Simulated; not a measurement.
Level of theory: DFT PBE, scalar-relativistic, plane waves, PAW. All cells share a 420 eV cutoff and Γ-centred k meshes spaced at most about 0.3 Å⁻¹ (2π included). No spin polarisation.

Each guess is relaxed in cell and atoms at zero pressure, on a coarse mesh first where it starts far from rest and then on a converged one. The steps can't lower the symmetry of the start, but it can rise. Energies are static (0 K, no zero-point motion).

Two unrelaxed guesses for ScAlN2:

A.

```cif
data_structure
_symmetry_space_group_name_H-M 'R-3m:H'
_symmetry_Int_Tables_number 166
_cell_length_a 3.3807
_cell_length_b 3.3807
_cell_length_c 16.5619
_cell_angle_alpha 90.000
_cell_angle_beta 90.000
_cell_angle_gamma 120.000
_cell_volume 163.93
loop_
_atom_site_label
_atom_site_type_symbol
_atom_site_symmetry_multiplicity
_atom_site_Wyckoff_symbol
_atom_site_fract_x
_atom_site_fract_y
_atom_site_fract_z
_atom_site_occupancy
Sc1 Sc 3 a 0.00000 0.00000 0.00000 1
Al1 Al 3 b 0.33333 0.66667 0.16667 1
N1 N 6 c 0.00000 0.00000 0.25000 1
```

B.

```cif
data_structure
_symmetry_space_group_name_H-M 'P-4m2'
_symmetry_Int_Tables_number 115
_cell_length_a 3.3807
_cell_length_b 3.3807
_cell_length_c 4.7810
_cell_angle_alpha 90.000
_cell_angle_beta 90.000
_cell_angle_gamma 90.000
_cell_volume 54.64
loop_
_atom_site_label
_atom_site_type_symbol
_atom_site_symmetry_multiplicity
_atom_site_Wyckoff_symbol
_atom_site_fract_x
_atom_site_fract_y
_atom_site_fract_z
_atom_site_occupancy
Sc1 Sc 1 c 0.50000 0.50000 0.50000 1
Al1 Al 1 a 0.00000 0.00000 0.00000 1
N1 N 2 g 0.00000 0.50000 0.25000 1
```

**Question.** Do they relax into the same structure? If not, which is lower?

**Answer.** No. A ends lower, by 94 meV/atom. A: R-3m at 13.7 Å³/atom → R-3m at 10.0 Å³/atom; B: P-4m2 at 13.7 Å³/atom → P-4m2 at 12.6 Å³/atom. Counting N atoms around Al and Sc (those within 1.25 times the shortest such distance or 1.15 times the sum of covalent radii), the end of A has Sc 6, Al 6 and the end of B has Sc 4, Al 4. End of A. Conventional cell: a = 3.055 Å, c = 14.808 Å. Sc is surrounded by 6 N at 2.21 Å, 6 Al at 3.03 Å and 6 Sc at 3.06 Å; Al is surrounded by 6 N at 2.10 Å and 6 Sc at 3.03 Å; N has 3 Al at 2.10 Å and 3 Sc at 2.21 Å. End of B. Conventional cell: a = 3.278 Å, c = 4.680 Å. Sc has 4 N at 2.09 Å; around Al lie 4 N at 1.95 Å; N is surrounded by 2 Al at 1.95 Å and 2 Sc at 2.09 Å.

Ends held by symmetry can be saddle points.
